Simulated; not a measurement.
# Sc2In: the cost of one run

Program: an electronic-structure code. Level of theory: DFT PBE, scalar-relativistic, plane waves, PAW. These are calculated values, not measurements.

## 1. The structure to begin with

The structure is cubic, space group Fd-3m (No. 227). Conventional cell: a = 8.406 Å, b = 8.406 Å, c = 8.406 Å, α = 90.00°, β = 90.00°, γ = 90.00°. Sc (site symmetry -3m) is surrounded by 6 Sc at 2.97 Å. In (site symmetry -43m) is surrounded by 12 Sc at 3.48 Å and 4 In at 3.64 Å.

As a file:

```
Sc In
1.0
     0.00000    4.20281    4.20281
     4.20281    0.00000    4.20281
     4.20281    4.20281    0.00000
Sc In
4 2
Cartesian
  1.0507 1.0507 1.0507
  3.1521 3.1521 1.0507
  3.1521 1.0507 3.1521
  1.0507 3.1521 3.1521
  4.2028 4.2028 4.2028
  6.3042 6.3042 6.3042
```

The cell is invented: random cell by space group and Wyckoff sites (Fd-3m, No. 227). The dimensions are guesses.

## 2. A first look at the guess

Contents of input.yaml:

```yaml
crystal:
  lattice:
    - [0.0, 4.20281038, 4.20281038]
    - [4.20281038, 0.0, 4.20281038]
    - [4.20281038, 4.20281038, 0.0]
  atoms:
    - { symbol: Sc, position: [0.125, 0.125, 0.125] }
    - { symbol: Sc, position: [0.125, 0.125, 0.625] }
    - { symbol: Sc, position: [0.125, 0.625, 0.125] }
    - { symbol: Sc, position: [0.625, 0.125, 0.125] }
    - { symbol: In, position: [0.5, 0.5, 0.5] }
    - { symbol: In, position: [0.75, 0.75, 0.75] }
basis:
  ecutwfc: 420
kpoints:
  mp_grid: { grid: [4, 4, 4] }
hamiltonian:
  xc: pbe
scf:
  occupations: { method: gaussian, width: 0.1 }
  lower_state_search: "off"
output:
  forces: true
  stress: true
  eigenvalues: true
```

Launch:

```bash
$ dft run input.yaml --threads 1 --pin off --max-ram 2560MiB --backend cpu --events-out ev --progress --plain --runs-dir out
```

What time and memory should one allow on 1 thread of Intel Xeon 6975P-C (Granite Rapids), shared host?

About 1.9 s, with a peak of 0.47 GiB.
